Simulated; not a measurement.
**What strain does to KLaSe2 (ordering on rocksalt)**

KLaSe2 as one 4-atom ordering (R-3m) on the rocksalt lattice, relaxed with r2SCAN. Space group R-3m (No. 166), trigonal; conventional cell a = 4.439 Å, c = 22.816 Å, 32.44 Å³ an atom. K is surrounded by 6 Se at 3.36 Å; La is surrounded by 6 Se at 3.03 Å; Se is surrounded by 3 La at 3.03 Å and 3 K at 3.36 Å.

The axes x, y and z are those of this cell:
```xyz
4
Lattice="2.2195 1.2814 7.6053 -2.2195 1.2814 7.6053 0.0000 -2.5628 7.6053" Properties=species:S:1:pos:R:3 pbc="T T T"
K     2.2195    1.2814    7.6053
La    0.0000    0.0000   11.4079
Se    0.0000    0.0000    5.4275
Se    0.0000    0.0000   17.3884
```

Unstrained: With PBE the valence top lies at Γ and the conduction bottom at F, 2.294 eV higher; the smallest vertical gap, at F, is 2.624 eV. The r2SCAN gap is indirect, 2.658 eV (Γ to F), below the direct gap of 3.001 eV at F. With HSE06 the valence top lies at Γ and the conduction bottom at F, 3.029 eV higher; the smallest vertical gap, at F, is 3.449 eV. Meshes: PBE 6×6×6, r2SCAN 6×6×6, HSE06 4×4×4. Strains are changes of length per length. After each strain the atoms were relaxed again with r2SCAN in this cell and within any symmetry left, so distortions that break it or need a larger cell weren't tested; points keep the names that they have in the unstrained zone. Spin-unpolarised throughout. Whether this structure exists isn't addressed.

Changes of the least gap in eV (an overlap counts as a negative gap):
```csv
strain,volume change (%),space group,PBE,r2SCAN,HSE06,"energy rise, r2SCAN (meV/atom)"
"epitaxial -0.76 % in the xy plane, free normal strain +0.61 %",-0.9,R-3m,-0.045,-0.045,-0.048,0.9
isotropic -5.95 % on every length,-16.8,R-3m,-0.456,-0.456,-0.482,141.0
```

Epitaxial -0.76 % in the xy plane, free normal strain +0.61 %. HSE06: the gap goes from 3.029 to 2.981 eV (-0.048 eV); with r2SCAN the top three valence levels at Γ, grouped 2+1 from the top over 180 meV, become 2+1 over 228 meV. Stress change with r2SCAN, compression positive: xx +0.60, yy +0.60, zz 0.00 GPa.

Isotropic -5.95 % on every length. HSE06: the gap goes from 3.029 to 2.547 eV (-0.482 eV); with r2SCAN the top three valence levels at Γ, grouped 2+1 from the top over 180 meV, become 2+1 over 221 meV. Stress change with r2SCAN, compression positive: xx +10.27, yy +10.27, zz +8.82 GPa. For HSE06, dE_g/d ln V = 2.6 eV over this step.

Spin-orbit coupling is left out.

The splittings at Γ are without spin-orbit coupling, which is tenths of an eV in such compounds, regroups them and changes the shifts of the gap.

Time and hardware: 12 timed runs behind this (inputs of 4 atoms) took 2.2 s to 6.1 min of wall time each (median 37 s), on 2 to 4 threads of Arm Neoverse N1 (where recorded). Of these: PBE single point (2 runs), 2.2 to 3.1 s each on 4 threads; r2SCAN single point (3 runs), 6 to 19 s each on 2 to 4 threads; PBE band structure, 13 s on 2 threads; PBE relaxation, 55 s on 2 threads; r2SCAN relaxation, 66 s on 2 threads; HSE06 single point (3 runs), 80 s to 6.1 min each on 2 to 4 threads. Launch command of the longest: `dft run input.yaml --threads 2 --pin off --max-ram 2211MiB --backend cpu --events-out ev --progress --plain --runs-dir out`. The times give a sense of scale, and aren't a controlled comparison. Some hosts were shared, and the program was a development build.
